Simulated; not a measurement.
All numbers below come from an electronic-structure code, DFT PBE, scalar-relativistic, plane waves, PAW, and for the lanthanide a 4f-in-core norm-conserving potential. All cells share a 770 eV cutoff and Γ-centred k meshes spaced about 0.3 Å⁻¹ or finer (0.25 for metals, 2π included). No spin polarisation.

Temperature and zero-point effects are left out.

Compare these two cells of ErC3, each relaxed at this level.

1.

```yaml
crystal:
  lattice:
    - [1.81834, 1.04982, 5.21747]
    - [-1.81834, 1.04982, 5.21747]
    - [0.00000, -2.09963, 5.21747]
  atoms:
    - { symbol: Er, position: [0.00000, 0.00000, 0.00000] }
    - { symbol: C, position: [0.50000, 0.50000, 0.50000] }
    - { symbol: C, position: [0.58368, 0.58368, 0.58368] }
    - { symbol: C, position: [0.41633, 0.41633, 0.41633] }
```

2.

```yaml
crystal:
  lattice:
    - [3.39157, -2.00297, 0.00000]
    - [3.39157, 2.00297, 0.00000]
    - [-3.38637, 0.00000, 3.56138]
  atoms:
    - { symbol: Er, position: [0.00000, 0.00000, 0.50000] }
    - { symbol: C, position: [0.66852, 0.33148, 0.00000] }
    - { symbol: C, position: [0.33148, 0.66852, 0.00000] }
    - { symbol: C, position: [0.00000, 0.00000, 0.00000] }
```

Task: Which form is favoured at zero pressure, and by what margin per atom?

Result: Cell 1 is lower, by 228 meV/atom. Cell 1 has space group R-3m (No. 166), 14.9 Å³/atom and no gap on its mesh; cell 2 has space group C2/m (No. 12), 12.1 Å³/atom and no gap. Counting C atoms around Er (those within 1.25 times the shortest such distance or 1.15 times the sum of covalent radii, 1.27 where that leaves under three; a plus sign parts nearer from farther groups), cell 1 has Er 6 and cell 2 has Er 6+4. Cell 1 holds C–C units of three or more atoms (shortest 1.31 Å); cell 2 holds C–C chains (shortest 1.33 Å). The lower one is the more open, so pressure narrows the difference. Even the lower one lies +0.25 eV/atom against the reference forms of the elements (uncorrected), so neither is stable at this level. In cell 1, around Er lie 6 C at 2.47 Å; C on a site of symmetry -3m is surrounded by 2 C at 1.31 Å; C on a site of symmetry 3m is surrounded by 1 C at 1.31 Å and 3 Er at 2.47 Å. In cell 2, around Er lie 6 C at 2.46–2.55 Å, 4 C at 2.79 Å and 4 C at 3.17 Å; around C on a site of symmetry 2 lie 2 C at 1.33–1.35 Å, 2 Er at 2.55 Å, 2 C at 2.66–2.68 Å and 2 Er at 2.79 Å; C on a site of symmetry 2/m has 2 C at 1.33 Å, 2 Er at 2.46 Å, 2 C at 2.68 Å and 4 Er at 3.17 Å. Both come from trial cells of a structure search.

In R-3m, C2/m an odd number of valence electrons (the lanthanide is held trivalent, its 4f shell in the core) allows no gap without spin; another valence of the lanthanide, a larger cell or a magnetic state could open one. Cell 1 has imaginary phonons (to 29i cm⁻¹ on its k mesh, which matters in a metal), so it may be a saddle point. A kick in its own cell came back all the same. Other cells relaxed within their symmetry can be saddle points.

The lanthanide is trivalent by construction, without f bands, f moments or other valences.

Wall-clock times, where recorded: PBE cell relaxation (2 runs, 4 atoms), 2.2 to 2.9 min each on one thread; PBE phonon run, 6.1 min on 3 threads. They ran on Intel Xeon 6975P-C (Granite Rapids). Launch command of the longest: `dft run input.yaml --threads 3 --pin off --max-ram 8448MiB --backend cpu --events-out ev --progress --plain --runs-dir out`. The times give a sense of scale, and aren't a controlled comparison. The hosts were shared with other jobs. The program was a development build.
